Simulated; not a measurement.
## Transmission past a defect: Mo wire along [111], 4 atoms a period, CO placed on top of one Mo

What does the defect do to the conductance?

Method: DFT PBE, plane waves, PAW; relaxation of a wire's period, in the first sound run; inputs show where later runs differ.

### Step 1. The structure

The cell holds 4 atoms: 4 Mo. Cell: a = 11.269 Å, b = 9.380 Å, c = 2.737 Å, α = 90.0°, β = 90.0°, γ = 90.0°. Vacuum lies along a and b. The structure's axis is c.

### Step 2. Relaxing the period

Band widths follow the bond lengths, so the wire is relaxed first. The atoms and the third cell vector are free; the box across stays fixed as vacuum. A Fermi-Dirac smearing is set since the result may be a metal. The pressure printed is a third of the stress's trace over the whole box, vacuum included; only the stress along the axis is relaxed.

input.yaml

```yaml
crystal:
  lattice:
    - [11.269, 0.0, 0.0]
    - [0.0, 9.38, 0.0]
    - [0.0, 0.0, 2.736640276]
  atoms:
    - { symbol: Mo, position: [0.301712663, 0.500006887, 0.0] }
    - { symbol: Mo, position: [0.499996222, 0.362473348, 0.333333333] }
    - { symbol: Mo, position: [0.499996222, 0.637540426, 0.666666667] }
    - { symbol: Mo, position: [0.698279781, 0.500006887, 0.0] }
kpoints:
  mp_grid: { grid: [1, 1, 30] }
scf:
  occupations: { method: fermi_dirac, width: 0.05 }
hamiltonian:
  xc: pbe
relax:
  cell: { fix: [a, b, alpha, beta, gamma] }
  max_steps: 60
```

Started as:

```bash
$ dft run input.yaml --threads 4 --pin off --max-ram 16384MiB --backend cpu --events-out ev --progress --plain --runs-dir out
```

Numbers of over 12 decimals in the logs are rounded to 6 here.

Output:

```text
Engine: dft, aarch64-unknown-linux-gnu
Pseudopotentials: kind: paw
Pseudopotential: Mo, paw, valence charge 14, recommended cutoff 420 eV (normal), Mo.paw
Functional definition: PBE
  parameter kappa = 0.804
  parameter beta = 0.066725
  exchange = pbe_x(kappa = kappa, mu = beta*pi^2/3)
  correlation = pbe_c(beta = beta)
Crystal: 4 atoms, lattice volume = 289.272 Å³
Basis set: ecut = 420 eV, 5671 PW (Γ), exchange–correlation on 160×128×40 points (8 copies of the dense FFT grid, shifted against one another)
Bands: 34, of which v1, the nominal top of the filled ones, is band 28 counted from 1 (27 counted from 0)
Symmetry: 4 space group operations
Space group: P2/m (ITA 10), of the structure as read, at distance tolerance 6.6e-5 Å
k-points: 16 of 30
Non-local potential: Mo, projectors of the file, l = 0: 3, l = 1: 2, l = 2: 2, l = 3: 1
PAW form: soft (Blöchl's): semilocal exchange-correlation on the pseudo side does not see the compensation charge
PAW one-centre angular grid: Mo, 590 points (default); XC on 64 Gauss nodes
Initial density: superposition of atomic densities (neutral atoms: chi_scale 0, normalization atom), corrected by the library's trained network
Initial wavefunctions: pseudopotential atomic-orbital guess
Functional: x = pbe(κ = 0.804, μ = 0.219515), c = pbe(β = 0.066725)
SCF iter   1: F=—  HF=-19813.998854 eV  |F-HF|=—  |Δ(HF+E_count)|=         —  Δρ=8.61e-3  dr2=7.20e-1  ethr=1.77e-3  ⟨swp⟩=7.5  Hψ=2496  notcnv=0
preconditioner: auto → LDOS  [metal: Δε(μ)=0.037 eV  Ē_g=2.617 eV  σ=0.050 eV  W_gap=0.18  n_scr=32 (ndim 8)  ℏωp=10.7 eV  f_vac=0.572  D(μ)=9.02/eV (n_scr^D=56)  β→1.0]
SCF iter   2: F=—  HF=-19813.988454 eV  |F-HF|=—  |Δ(HF+E_count)|=   1.04e-2  Δρ=4.76e-3  dr2=1.60e-1  ethr=1.29e-3  ⟨swp⟩=2.0  Hψ=730  notcnv=0
SCF iter   3: F=—  HF=-19813.980068 eV  |F-HF|=—  |Δ(HF+E_count)|=   8.39e-3  Δρ=1.57e-3  dr2=2.23e-2  ethr=2.85e-4  ⟨swp⟩=2.0  Hψ=772  notcnv=0
SCF iter   4: F=—  HF=-19813.979461 eV  |F-HF|=—  |Δ(HF+E_count)|=   6.07e-4  Δρ=3.59e-4  dr2=9.45e-4  ethr=3.98e-5  ⟨swp⟩=1.6  Hψ=572  notcnv=0
SCF iter   5: F=—  HF=-19813.979456 eV  |F-HF|=—  |Δ(HF+E_count)|=   4.23e-6  Δρ=9.83e-5  dr2=5.36e-5  ethr=1.69e-6  ⟨swp⟩=2.2  Hψ=778  notcnv=0
SCF iter   6: F=—  HF=-19813.979422 eV  |F-HF|=—  |Δ(HF+E_count)|=   3.45e-5  Δρ=3.72e-5  dr2=1.15e-5  ethr=9.57e-8  ⟨swp⟩=2.0  Hψ=783  notcnv=0
SCF iter   7: F=—  HF=-19813.979423 eV  |F-HF|=—  |Δ(HF+E_count)|=   1.06e-6  Δρ=1.28e-5  dr2=8.06e-7  ethr=2.06e-8  ⟨swp⟩=2.0  Hψ=744  notcnv=0
SCF iter   8: F=—  HF=-19813.979423 eV  |F-HF|=—  |Δ(HF+E_count)|=   3.93e-7  Δρ=6.77e-6  dr2=4.82e-7  ethr=1.79e-10  ⟨swp⟩=6.1  Hψ=2209  notcnv=0
SCF iter   9: F=-19813.979423 eV  HF=-19813.979423 eV  |F-HF|=2.77e-8  |Δ(HF+E_count)|=   3.10e-8  Δρ=2.25e-6  dr2=3.71e-8  ethr=1.79e-10  ⟨swp⟩=3.2  Hψ=1866  notcnv=0
SCF 1 converged in 9 iterations: F = -19813.979423 eV  dr2 = 3.71e-8
  greatest PAW one-centre occupation: 0.998 electrons in one spin orbital (limit 2), on the Mo atom at site 3 (counted from 0), in its partial waves of l = 0
relax step   1: F+E_penalty+E_count = -19813.97942343 eV  Δ(F+E_penalty+E_count) = +0.000e0 eV  max|allowed force component| = 3.218e0 eV/Å  Δτ_max = 0.0000 Å  P = -6.625 GPa  Ω = 289.272 Å³  fix = [a, b, alpha, beta, gamma]  reactions: a -7.987, b -4.039 GPa; alpha -0.954 GPa/rad  (9 SCF iters, dr2 threshold 1.00e-7 eV, accepted)
Crystal: 4 atoms, lattice volume = 283.259 Å³
Basis set: ecut = 420 eV, 5535 PW (Γ), exchange–correlation on 160×128×40 points (8 copies of the dense FFT grid, shifted against one another)
Initial density: handed on by an earlier stage of this run
Initial wavefunctions: those handed on with the density
SCF iter   1: F=—  HF=-19815.638931 eV  |F-HF|=—  |Δ(HF+E_count)|=         —  Δρ=1.71e-2  dr2=2.27e0  ethr=3.10e-3  ⟨swp⟩=10.1  Hψ=2667  notcnv=0
preconditioner: auto → LDOS  [metal: Δε(μ)=0.030 eV  Ē_g=3.378 eV  σ=0.050 eV  W_gap=0.15  n_scr=32 (ndim 8)  ℏωp=10.8 eV  f_vac=0.605  D(μ)=8.01/eV (n_scr^D=42)  β→1.0]
SCF iter   2: F=—  HF=-19815.969883 eV  |F-HF|=—  |Δ(HF+E_count)|=   3.31e-1  Δρ=2.24e-2  dr2=5.39e0  ethr=3.10e-3  ⟨swp⟩=3.1  Hψ=1033  notcnv=0  recentre
SCF iter   3: F=—  HF=-19815.487864 eV  |F-HF|=—  |Δ(HF+E_count)|=   4.82e-1  Δρ=6.09e-3  dr2=3.25e-1  ethr=3.10e-3  ⟨swp⟩=3.1  Hψ=933  notcnv=0
SCF iter   4: F=—  HF=-19815.468098 eV  |F-HF|=—  |Δ(HF+E_count)|=   1.98e-2  Δρ=1.24e-3  dr2=1.35e-2  ethr=5.81e-4  ⟨swp⟩=2.1  Hψ=749  notcnv=0
SCF iter   5: F=—  HF=-19815.469012 eV  |F-HF|=—  |Δ(HF+E_count)|=   9.14e-4  Δρ=4.03e-4  dr2=9.17e-4  ethr=2.42e-5  ⟨swp⟩=2.0  Hψ=737  notcnv=0
SCF iter   6: F=—  HF=-19815.469372 eV  |F-HF|=—  |Δ(HF+E_count)|=   3.59e-4  Δρ=2.09e-4  dr2=3.29e-4  ethr=1.64e-6  ⟨swp⟩=2.1  Hψ=750  notcnv=0
SCF iter   7: F=—  HF=-19815.469336 eV  |F-HF|=—  |Δ(HF+E_count)|=   3.61e-5  Δρ=6.24e-5  dr2=4.87e-5  ethr=5.87e-7  ⟨swp⟩=2.1  Hψ=680  notcnv=0
SCF iter   8: F=—  HF=-19815.469335 eV  |F-HF|=—  |Δ(HF+E_count)|=   6.48e-7  Δρ=2.30e-5  dr2=4.72e-6  ethr=8.70e-8  ⟨swp⟩=2.1  Hψ=763  notcnv=0
SCF iter   9: F=—  HF=-19815.469335 eV  |F-HF|=—  |Δ(HF+E_count)|=   2.77e-7  Δρ=1.02e-5  dr2=5.36e-7  ethr=8.42e-9  ⟨swp⟩=2.1  Hψ=809  notcnv=0
SCF iter  10: F=-19815.469335 eV  HF=-19815.469335 eV  |F-HF|=2.46e-8  |Δ(HF+E_count)|=   2.06e-7  Δρ=3.74e-6  dr2=8.70e-8  ethr=7.14e-10  ⟨swp⟩=5.1  Hψ=2075  notcnv=0
SCF 2 converged in 10 iterations: F = -19815.469335 eV  dr2 = 8.70e-8
  greatest PAW one-centre occupation: 0.999 electrons in one spin orbital (limit 2), on the Mo atom at site 3 (counted from 0), in its partial waves of l = 0
relax step   2: F+E_penalty+E_count = -19815.46933531 eV  Δ(F+E_penalty+E_count) = -1.490e0 eV  max|allowed force component| = 7.497e-1 eV/Å  Δτ_max = 0.1950 Å  P = -0.430 GPa  Ω = 283.259 Å³  energy of the carried Pulay correction = +3.029e-4 eV  fix = [a, b, alpha, beta, gamma]  reactions: a -1.654, b +0.639 GPa; alpha -0.979 GPa/rad  (10 SCF iters, dr2 threshold 4.00e-7 eV, accepted)
Crystal: 4 atoms, lattice volume = 283.636 Å³
Basis set: ecut = 420 eV, 5567 PW (Γ), exchange–correlation on 160×128×40 points (8 copies of the dense FFT grid, shifted against one another)
iter 1 solved again at ethr=5.75e-4 eV; its pass at ethr=3.10e-3 eV (dr2=3.22e-1 eV) is discarded
SCF iter   1: F=—  HF=-19815.618914 eV  |F-HF|=—  |Δ(HF+E_count)|=         —  Δρ=7.97e-3  dr2=3.43e-1  ethr=5.75e-4  ⟨swp⟩=1.3  Hψ=2681  notcnv=0
preconditioner: auto → LDOS  [metal: Δε(μ)=0.034 eV  Ē_g=3.428 eV  σ=0.050 eV  W_gap=0.17  n_scr=32 (ndim 8)  ℏωp=10.8 eV  f_vac=0.608  D(μ)=7.14/eV (n_scr^D=36)  β→1.0]
SCF iter   2: F=—  HF=-19815.661780 eV  |F-HF|=—  |Δ(HF+E_count)|=   4.29e-2  Δρ=9.17e-3  dr2=7.82e-1  ethr=5.75e-4  ⟨swp⟩=4.0  Hψ=1228  notcnv=0  recentre
SCF iter   3: F=—  HF=-19815.599492 eV  |F-HF|=—  |Δ(HF+E_count)|=   6.23e-2  Δρ=3.59e-3  dr2=1.00e-1  ethr=5.75e-4  ⟨swp⟩=2.4  Hψ=931  notcnv=0
SCF iter   4: F=—  HF=-19815.592663 eV  |F-HF|=—  |Δ(HF+E_count)|=   6.83e-3  Δρ=4.76e-4  dr2=1.08e-3  ethr=1.79e-4  ⟨swp⟩=2.1  Hψ=748  notcnv=0
SCF iter   5: F=—  HF=-19815.592861 eV  |F-HF|=—  |Δ(HF+E_count)|=   1.98e-4  Δρ=2.21e-4  dr2=3.06e-4  ethr=1.92e-6  ⟨swp⟩=2.1  Hψ=770  notcnv=0
SCF iter   6: F=—  HF=-19815.592879 eV  |F-HF|=—  |Δ(HF+E_count)|=   1.86e-5  Δρ=6.65e-5  dr2=2.64e-5  ethr=5.47e-7  ⟨swp⟩=2.0  Hψ=624  notcnv=0
SCF iter   7: F=—  HF=-19815.592884 eV  |F-HF|=—  |Δ(HF+E_count)|=   4.29e-6  Δρ=1.56e-5  dr2=1.38e-6  ethr=4.71e-8  ⟨swp⟩=2.0  Hψ=736  notcnv=0
SCF iter   8: F=-19815.592884 eV  HF=-19815.592884 eV  |F-HF|=2.75e-8  |Δ(HF+E_count)|=   5.01e-7  Δρ=5.64e-6  dr2=1.79e-7  ethr=7.14e-10  ⟨swp⟩=5.4  Hψ=2120  notcnv=0
SCF 3 converged in 8 iterations: F = -19815.592884 eV  dr2 = 1.79e-7
relax step   3: F+E_penalty+E_count = -19815.59288425 eV  Δ(F+E_penalty+E_count) = -1.235e-1 eV  max|allowed force component| = 5.077e-1 eV/Å  Δτ_max = 0.0719 Å  P = +0.778 GPa  Ω = 283.636 Å³  energy of the carried Pulay correction = +2.837e-4 eV  fix = [a, b, alpha, beta, gamma]  reactions: a +0.511, b +0.720 GPa; alpha -0.237 GPa/rad  (8 SCF iters, dr2 threshold 4.00e-7 eV, accepted)
[...]
relax step   4: F+E_penalty+E_count = -19815.61226868 eV  Δ(F+E_penalty+E_count) = -1.938e-2 eV  max|allowed force component| = 1.174e-1 eV/Å  Δτ_max = 0.0371 Å  P = -0.012 GPa  Ω = 285.004 Å³  energy of the carried Pulay correction = +2.143e-4 eV  fix = [a, b, alpha, beta, gamma]  reactions: a -0.116, b -0.106 GPa; alpha +0.008 GPa/rad  (8 SCF iters, dr2 threshold 4.00e-7 eV, accepted)
[...]
relax step   5: F+E_penalty+E_count = -19815.61401509 eV  Δ(F+E_penalty+E_count) = -1.746e-3 eV  max|allowed force component| = 8.291e-2 eV/Å  Δτ_max = 0.0090 Å  P = -0.004 GPa  Ω = 286.064 Å³  energy of the carried Pulay correction = +1.608e-4 eV  fix = [a, b, alpha, beta, gamma]  reactions: a -0.154, b -0.003 GPa; alpha +0.095 GPa/rad  (7 SCF iters, dr2 threshold 4.00e-7 eV, accepted)
[...]
relax step   6: F+E_penalty+E_count = -19815.61632392 eV  Δ(F+E_penalty+E_count) = -2.309e-3 eV  max|allowed force component| = 4.108e-2 eV/Å  Δτ_max = 0.0085 Å  P = +0.073 GPa  Ω = 287.773 Å³  energy of the carried Pulay correction = +7.493e-5 eV  fix = [a, b, alpha, beta, gamma]  reactions: a +0.048, b +0.091 GPa; alpha +0.049 GPa/rad  (7 SCF iters, dr2 threshold 4.00e-7 eV, accepted)
[...]
relax step   7: F+E_penalty+E_count = -19815.61652498 eV  Δ(F+E_penalty+E_count) = -2.011e-4 eV  max|allowed force component| = 7.705e-3 eV/Å  Δτ_max = 0.0036 Å  P = +0.036 GPa  Ω = 288.087 Å³  energy of the carried Pulay correction = +5.918e-5 eV  fix = [a, b, alpha, beta, gamma]  reactions: a +0.051, b +0.045 GPa; alpha -0.007 GPa/rad  (6 SCF iters, dr2 threshold 1.05e-7 eV, accepted)
Initial wavefunctions: pseudopotential atomic-orbital guess (no wavefunctions were taken with the density)
iter 1 solved again at ethr=2.01e-7 eV; its pass at ethr=3.10e-3 eV (dr2=1.13e-4 eV) is discarded
SCF iter   1: F=—  HF=-19815.616499 eV  |F-HF|=—  |Δ(HF+E_count)|=         —  Δρ=6.24e-6  dr2=1.08e-7  ethr=2.01e-7  ⟨swp⟩=4.4  Hψ=4169  notcnv=0
SCF iter   2: F=—  HF=-19815.616457 eV  |F-HF|=—  |Δ(HF+E_count)|=   4.19e-5  Δρ=5.34e-6  dr2=2.04e-7  ethr=1.92e-10  ⟨swp⟩=3.4  Hψ=1341  notcnv=0
SCF iter   3: F=—  HF=-19815.616457 eV  |F-HF|=—  |Δ(HF+E_count)|=   1.18e-8  Δρ=2.32e-6  dr2=5.29e-8  ethr=1.92e-10  ⟨swp⟩=2.0  Hψ=736  notcnv=0
SCF iter   4: F=—  HF=-19815.616457 eV  |F-HF|=—  |Δ(HF+E_count)|=   2.08e-9  Δρ=6.72e-7  dr2=3.12e-9  ethr=9.44e-11  ⟨swp⟩=2.0  Hψ=714  notcnv=0
SCF iter   5: F=—  HF=-19815.616457 eV  |F-HF|=—  |Δ(HF+E_count)|=  1.27e-10  Δρ=2.22e-7  dr2=3.91e-10  ethr=5.57e-12  ⟨swp⟩=2.2  Hψ=789  notcnv=0
SCF iter   6: F=-19815.616457 eV  HF=-19815.616457 eV  |F-HF|=7.28e-12  |Δ(HF+E_count)|=  6.18e-11  Δρ=6.33e-8  dr2=3.16e-11  ethr=1.00e-12  ⟨swp⟩=4.2  Hψ=2304  notcnv=0
SCF 8 converged in 6 iterations: F = -19815.616457 eV  dr2 = 3.16e-11
relax step   8: F+E_penalty+E_count = -19815.61645695 eV  Δ(F+E_penalty+E_count) = +6.803e-5 eV  max|allowed force component| = 7.869e-3 eV/Å  Δτ_max = 0.0000 Å  P = +0.038 GPa  Ω = 288.087 Å³  fix = [a, b, alpha, beta, gamma]  reactions: a +0.054, b +0.047 GPa; alpha -0.007 GPa/rad  stress off target by 1.45e-2 GPa on what of the cell is left free  SCF on the basis re-selected at this cell (its energy is not comparable with the rows above)  (6 SCF iters)
basis re-selected at this cell: Δ(F+E_penalty+E_count) = +6.803e-5 eV, ΔP = +0.002 GPa vs the last step (what re-selecting the basis moved, of the pressure what is left beyond the Pulay correction that the steps carried, after the strain that the cell walked since its last selection, with what the two solves' SCF thresholds leave and, on support functions, any second-order correction that the steps lacked; it is no m [...]
SCF converged after 6 iterations
Free energy (F): -19815.616457 eV
Harris-Foulkes:  -19815.616457 eV  (|F-HF|=7.28e-12)
Internal energy: -19815.571392 eV  (E = F + TS)
E sigma→0 (E₀):  -19815.593924 eV
Entropy (-TS):   -0.045065 eV (-11.266 meV/atom)
Fermi energy:    1.671051 eV
--- Per-component energies (eV) ---
  E_band       = -1287.590376
  E_kinetic    = 1764.083939
  E_local      = -19418.853018  (includes V_loc(G=0)·N_el)
  E_nonlocal   = 583.818063
  E_hartree    = 8635.517180
  E_xc         = -726.693050
  E_vxc        = -905.974507  (∫ρ·V_xc dr)
  E_paw        = -12809.086587  (= ΣΔE_a)
  E_vpaw       = -581.699736  (= ΣTr[D̂ρ^β])
  E_aug_tail   = 0.000179  (compensation charges beyond the density's cutoff)
  E_ewald      = 2155.641901
  E_smearing   = -0.045065  (= −TS)
  E_closure    = -0.000000  (closes the sum)
  Σ components = -19815.616457   (vs F -19815.616457, Δ=0.00e0)
--- Forces (eV/Å), atoms counted from 1 ---
  atom   1  Mo    -0.00786854    -0.00000000     0.00000000
  atom   2  Mo     0.00000000     0.00270794    -0.00205074
  atom   3  Mo    -0.00000000    -0.00270794     0.00205074
  atom   4  Mo     0.00786854     0.00000000     0.00000000
  max |Σ_I F_I| component: 1.73e-18 eV/Å
--- Stress (GPa, compression-positive) ---
        0.053606       0.000000       0.000000
        0.000000       0.046879       0.007152
        0.000000       0.007152       0.014500
  P = ⅓ Tr σ = 0.0383 GPa (0.383 kbar)
--- Relaxed structure (7 steps of the walk, 7 accepted, 1 SCFs on fresh bases) ---
  F+E_penalty+E_count = -19815.61645695 eV   max|allowed force component| = 7.869e-3 eV/Å   (the final SCF, on the basis selected at the relaxed cell)
  cell:  # Å, volume = 288.0871 Å³
    - [11.269, 0.0, 0.0]
    - [0.0, 9.38, 0]
    - [0.0, 0, 2.725434]
  atoms:
    - { symbol: Mo, position: [0.326138, 0.500007, 0.0] }
    - { symbol: Mo, position: [0.499996, 0.374748, 0.284462] }
    - { symbol: Mo, position: [0.499996, 0.625266, 0.715538] }
    - { symbol: Mo, position: [0.673854, 0.500007, 0.0] }
```

Wall time 19 s (4 threads of Arm Neoverse V2, shared host); peak memory 0.56 GiB; 72 s of CPU time.

Step by step:

```csv
step,energy less that of the first step (eV),largest force component (eV/Å),pressure (GPa),volume (Å³)
1,0.0000,3.2179,-6.63,289.27
2,-1.4899,0.7497,-0.43,283.26
3,-1.6135,0.5077,0.78,283.64
4,-1.6328,0.1174,-0.01,285.00
5,-1.6346,0.0829,0.00,286.06
6,-1.6369,0.0411,0.07,287.77
7,-1.6371,0.0077,0.04,288.09
8*,-1.6370,0.0079,0.04,288.09
```

Relaxation steps marked * repeat the geometry before them on a plane-wave basis chosen anew for their cell, so energy and pressure can jump there.

Forces are held to the 4 operations that the run works with; a distortion that breaks them can't arise in this run.

```csv
cell as run,before,after,change
c (Å),2.737,2.725,-0.4 %
```

The atoms that moved most (Å, along periodic axes as changes of fractional coordinates times the final cell, across vacuum about the mean position):

```csv
atom,dx,dy,dz,length
Mo1,0.275,0.000,0.000,0.275
Mo4,-0.275,0.000,0.000,0.275
Mo2,0.000,0.115,-0.133,0.176
Mo3,0.000,-0.115,0.133,0.176
```

This step gave:

```yaml
energy_at_zero_smearing: -19815.5939 eV
cell_length_along_the_wire: 2.725 Å
```

The cell's length comes to 2.725 Å with spin left out.

(Part 1 of 5 ends here.)

[Logs are printed without paths, hosts, clocks, repeated set-up lines and the standing remarks that a program may print on its own settings, such as how far it seeks lower states.]

[Hosts, paths, dates, database ids (printed as entryN), source tags and the programs' standing remarks are cut or masked in the printed files.]
